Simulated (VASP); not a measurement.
Write the native input for VASP 6.6.1 that does the following.

* Task: single point
* Functional: HSE06
* Potentials or basis: VASP PAW PBE potentials, release 64 (Y_sv, N)
* Cutoff: 520 eV
* k mesh: 6 × 6 × 6
* Occupations: gaussian, width 0.01 eV
* Spin: no spin polarisation
* Dipole correction: no
* Exchange at q = 0: truncated
* Grid for exact exchange (PRECFOCK): Normal
* Screening parameter: 0.2079 1/A
* Further INCAR settings: ALGO = Normal; EDIFF = 1e-06; NBANDS = 15

YN:

```
Y N
1.0
     0.00000    2.63372    2.68666
     2.63372    0.00000    2.68666
     2.63372    2.63372    0.00000
Y N
1 1
Direct
  0.00000 0.00000 0.00000
  0.25000 0.25000 0.25000
```

The cell was built by a generator and needn't be a form met in nature.

The cell isn't the ideal one: uniaxial_z strain +2.0%.

One way to write it, as run:

POSCAR

```
YN
1.0
    0.0000000000      2.6337218759      2.6866596856
    2.6337218759      0.0000000000      2.6866596856
    2.6337218759      2.6337218759      0.0000000000
Y N
1 1
Direct
    0.0000000000      0.0000000000      0.0000000000
    0.2500000000      0.2500000000      0.2500000000
```

INCAR.step1

```
PREC = Accurate
ENCUT = 520
EDIFF = 1E-5
ISMEAR = 0
SIGMA = 0.01
LREAL = F
LASPH = T
NELM = 100
ALGO = Normal
ISIF = 2
LWAVE = T
LCHARG = F
NBANDS = 15
GGA = PE
```

INCAR.step2

```
PREC = Accurate
ENCUT = 520
EDIFF = 1E-6
ISMEAR = 0
SIGMA = 0.01
LREAL = F
LASPH = T
NELM = 100
ALGO = Normal
ISIF = 2
LWAVE = F
LCHARG = F
GGA = PE
LHFCALC = T
HFSCREEN = 0.2079
PRECFOCK = Normal
NBANDS = 15
ISTART = 1
```

KPOINTS

```
regular mesh
0
Gamma
  6 6 6
```

Potentials or basis: VASP PAW PBE potentials, release 64 (Y_sv, N).

Launch:

```sh
$ cat potpaw_PBE.64/Y_sv/POTCAR potpaw_PBE.64/N/POTCAR > POTCAR
$ cp INCAR.step1 INCAR
$ mpirun -np 1 vasp_std > vasp.out
$ cp INCAR.step2 INCAR
$ mpirun -np 1 vasp_std > vasp.out
```

Results of the run:

```
Pressure               : -3.4 GPa
Band gap on the k mesh : 2.96 eV, indirect (least direct gap 3.21 eV)
```

Caveat: the PAW data sets were made with another functional, which shifts forces and pressure a little.

It took 30 min on 1 thread of Intel(R) Xeon(R) 6975P-C (Granite Rapids), on a shared host, peak memory 0.29 GiB.
